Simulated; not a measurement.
Trial structures of Cd2SO: starts and ends

All numbers below come from DFT PBE, scalar-relativistic, plane waves, PAW. All cells share a 420 eV cutoff and Γ-centred k meshes spaced at most about 0.3 Å⁻¹ (about 0.25 or finer for metals, 2π included). No spin polarisation in the final relaxations.

Each guess was relaxed in cell and atoms at zero pressure, within the symmetry of its start. These are static total energies at zero pressure. Coordination counts O or S atoms around Cd (for each partner element, those within 1.25 times its shortest distance or 1.15 times the sum of covalent radii, where it is the nearest in units of that sum or under 1.3; a slash parts the counts of unlike sites).

```
guess     made from  start group  V start (Å³/atom)  end group  V end (Å³/atom)  coordination at the end  gap on mesh (eV)  E over the lowest end (meV/atom)
    1  LuCuSe2 type         P3m1               19.2       P3m1             19.4                   Cd 3/4                 0                                 0
    2   TiVAs2 type        P-3m1               17.9      P-3m1             17.1                     Cd 6                 0                                50
    3  TiZnNi2 type       P4/mmm               21.0     P4/mmm             16.2                     Cd 8                 0                               408
    4  TbSnPt2 type     P6_3/mmc               18.9          ?                ?                        ?                 ?                                 ?
    5   random cell       I4/mmm               19.8     I4/mmm             52.7                     Cd 2              0.86                               567
```

Guess 4 as it starts:

```
Cd S O
1.0
     4.42844    0.00000    0.00000
    -2.21422    3.83515    0.00000
     0.00000    0.00000    8.90768
Cd S O
4 2 2
Direct
  0.66667 0.33333 0.41147
  0.33333 0.66667 0.58853
  0.33333 0.66667 0.91147
  0.66667 0.33333 0.08853
  0.00000 0.00000 0.00000
  0.00000 0.00000 0.50000
  0.66667 0.33333 0.75000
  0.33333 0.66667 0.25000
```

**Question.** Fill in the missing row: what does this guess relax into, and where does it rank?

**Answer.** It ends in space group P6_3/mmc (No. 194), with a = 3.598 Å, c = 12.314 Å, 17.3 Å³/atom and no gap. It lies 4 meV/atom over the lowest end, within the noise of guess 1 and below guess 2. Counting O or S atoms around Cd, this end has Cd 6 and the lowest (guess 1) has Cd 3/4.

```cif
data_structure
_symmetry_space_group_name_H-M 'P6_3/mmc'
_symmetry_Int_Tables_number 194
_cell_length_a 3.5978
_cell_length_b 3.5978
_cell_length_c 12.3143
_cell_angle_alpha 90.000
_cell_angle_beta 90.000
_cell_angle_gamma 120.000
_cell_volume 138.04
loop_
_atom_site_label
_atom_site_type_symbol
_atom_site_symmetry_multiplicity
_atom_site_Wyckoff_symbol
_atom_site_fract_x
_atom_site_fract_y
_atom_site_fract_z
_atom_site_occupancy
Cd1 Cd 4 f 0.66667 0.33333 0.36426 1
S1 S 2 a 0.00000 0.00000 0.00000 1
O1 O 2 c 0.66667 0.33333 0.75000 1
```

The zero of energy is the elements' standard structures at the same level (O₂ as a molecule); no fitted shifts are applied.

**Question.** Is the lowest end bound against the elements?

**Answer.** Yes: its formation energy is −0.62 eV/atom. Whether it is stable depends on the other phases of the system, which aren't compared here.

For metals, differences of a few meV/atom aren't resolved. Weakly bound directions are ill-defined at this level, which has no dispersion term (I4/mmm), and this can change margins and order among such cells. Kohn–Sham gaps at this level usually fall short of measured ones. The zero gap of P3m1, P6_3/mmc, P-3m1 may come from the functional, which often closes small gaps, or the cell may be a true semimetal. The reference form of S is held partly by dispersion forces, which this level lacks. Cells relaxed within their symmetry can be saddle points. A lower structure may well exist outside this small set. Some candidate types were left out of the draw beforehand, so a known form may be missing.

Cost: 5 of the runs behind this (PBE cell relaxation; inputs of 4 to 8 atoms) needed 12 to 61 s of wall time each (median 52 s), on one thread of Intel Xeon Gold 6455B (Sapphire Rapids). Launch command: `dft run input.yaml --threads 1 --pin off --max-ram 2560MiB --backend cpu --events-out ev --progress --plain --runs-dir out`. The hosts were shared, and the program was a development build.
